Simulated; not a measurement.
Theory: DFT PBE, scalar-relativistic, plane waves, PAW, and for the lanthanide a 4f-in-core norm-conserving potential. Settings: cutoff 660 eV, Γ-centred meshes spaced at most about 0.3 Å⁻¹, and about 0.25 Å⁻¹ or finer for metals (2π included), Gaussian smearing. No spin polarisation.

These are static total energies at zero pressure.

Problem. Order these relaxed structures of LiPr₃N₂ by energy, lowest first, with the energy over the lowest of them.
A.

```
CELL_PARAMETERS angstrom
3.66474 0.00000 0.00000
-1.83237 3.17376 0.00000
0.00000 0.00000 12.09746
ATOMIC_POSITIONS crystal
Li 0.00000 0.00000 0.00000
Pr 0.33333 0.66667 0.26243
Pr 0.66667 0.33333 0.73757
Pr 0.00000 0.00000 0.50000
N 0.33333 0.66667 0.63296
N 0.66667 0.33333 0.36704
```

B.

```
CELL_PARAMETERS angstrom
3.61916 0.00000 0.00000
0.00000 4.39683 3.89134
0.00000 -4.39683 3.89134
ATOMIC_POSITIONS crystal
Li 0.50000 0.20052 0.20052
Pr 0.50000 0.82038 0.82038
Pr 0.00000 0.68413 0.28564
Pr 0.00000 0.28564 0.68413
N 0.50000 0.48215 0.48215
N 0.00000 0.02645 0.02645
```

C.

```
CELL_PARAMETERS angstrom
-2.45974 2.45974 6.01615
2.45974 -2.45974 6.01615
2.45974 2.45974 -6.01615
ATOMIC_POSITIONS crystal
Li 0.00000 0.00000 0.00000
Pr 0.75000 0.25000 0.50000
Pr 0.25000 0.75000 0.50000
Pr 0.50000 0.50000 0.00000
N 0.69827 0.69827 0.00000
N 0.30173 0.30173 0.00000
```

Solution. A (0 meV/atom), C (113 meV/atom), B (144 meV/atom). Forms: A P-3m1; C I4/mmm; B Amm2. Counting N atoms around Li and Pr (those within 1.25 times the shortest such distance or 1.15 times the sum of covalent radii, 1.27 where that leaves under three; a plus sign parts nearer from farther groups; the shortest distance is added where it exceeds 1.18 times the sum of covalent radii; a slash parts the counts of unlike sites): A has Li 6+6 from 4.9 Å, Pr 3/6; C has Li 2+8 from 3.6 Å, Pr 2/4; B has Li 3, Pr 3. All come from invented guesses.

Cells relaxed within their symmetry can be saddle points. Some types were kept out of the candidates beforehand, so the set may lack a known form.

The lanthanide is trivalent by construction, without f bands, f moments or other valences.
